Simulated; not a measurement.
ScAlN2 polymorphs, one row open

Computed with DFT PBE, scalar-relativistic, plane waves, PAW. All cells share a 420 eV cutoff and Γ-centred k meshes spaced about 0.3 Å⁻¹ or finer (0.25 for metals, 2π included). No spin polarisation.

Temperature and zero-point effects are left out. Rows are sorted by volume; energies count from the lowest form computed. Coordination counts N atoms around Al and Sc (those within 1.25 times the shortest such distance or 1.15 times the sum of covalent radii, 1.27 where that leaves under three; a plus sign parts nearer from farther groups).

| row | form | source | atoms | coordination | V (Å³/atom) | gap on mesh (eV) | ΔE (meV/atom) |
| --- | --- | --- | --- | --- | --- | --- | --- |
| 1 | R-3m | invented | 4 | Sc 6, Al 6 | 10.0 | 0.80 | 12 |
| 2 | I4_1/amd | invented | 8 | Sc 6, Al 2+4 | 10.1 | 0.98 | 53 |
| 3 | P3m1 | invented | 4 | Sc 3+3, Al 4 | 11.5 | 2.85 | 42 |
| 4 | Pna2_1 | invented | 16 | Sc 4, Al 4 | 12.3 | 3.06 | 0 |
| 5 | Pmc2_1 | invented | 8 | Sc 4, Al 4 | 12.4 | 2.97 | 17 |
| 6 | chalcopyrite type, I-42d | invented | 8 | Sc 4, Al 4 | 12.5 | 2.72 | ? |

The cell of row 6:

```cif
data_structure
_symmetry_space_group_name_H-M 'I-42d'
_symmetry_Int_Tables_number 122
_cell_length_a 4.6908
_cell_length_b 4.6908
_cell_length_c 9.1080
_cell_angle_alpha 90.000
_cell_angle_beta 90.000
_cell_angle_gamma 90.000
_cell_volume 200.41
loop_
_atom_site_label
_atom_site_type_symbol
_atom_site_symmetry_multiplicity
_atom_site_Wyckoff_symbol
_atom_site_fract_x
_atom_site_fract_y
_atom_site_fract_z
_atom_site_occupancy
Sc1 Sc 4 a 0.00000 0.00000 0.00000 1
Al1 Al 4 b 0.50000 0.50000 0.00000 1
N1 N 8 d 0.25000 0.21800 0.37500 1
```

**Question.** How far above the lowest form does the open row lie?

**Answer.** 74 meV/atom, which puts it above row 2, the highest in the table. Counting N atoms around Al and Sc, row 6 and the lowest form (row 4) both have Sc 4, Al 4.

An observed structure of this formula, if there is one, may be missing.

Kohn–Sham gaps at this level usually fall short of measured ones. Cells relaxed within their symmetry can be saddle points. Some structure types and database cells were kept out of the candidates from the start, so a known form may be missing.

The 74 meV/atom penalty of the chalcopyrite-type form can't come from coordination number, since the lowest form also has four N around each metal. It more likely reflects how the tetrahedra are linked: polar nitrides such as AlN favour wurtzite-like over zinc-blende-like stacking, and the tetragonal cell probably leaves less freedom to accommodate a large Sc beside a small Al.

Coordination alone doesn't order the energies either. Sc prefers octahedra, as in rocksalt ScN, and Al tetrahedra, yet row 3, which comes closest to giving each its choice, lies at 42 meV/atom, so strain and connectivity must matter too. The gap follows coordination more clearly: it is small in the two dense forms with six-coordinate Sc and Al, where low-lying Sc 3d states and broader N 2p bands probably narrow it.

Pressure should favour the compact R-3m form, only 12 meV/atom above the lowest. That separation is small enough that another functional could reverse the order of the two.

Wall times, where recorded: PBE cell relaxation (12 runs, 4 to 16 atoms), 4.1 to 84 s each on one thread; PBE phonon run, 4.3 min on 3 threads. They ran on Intel Xeon 6975P-C (Granite Rapids). Launch command of the longest: `dft run input.yaml --threads 3 --pin off --max-ram 7680MiB --backend cpu --events-out ev --progress --plain --runs-dir out`. This isn't a like-for-like benchmark. The hosts were shared with other jobs. The program was a development build.
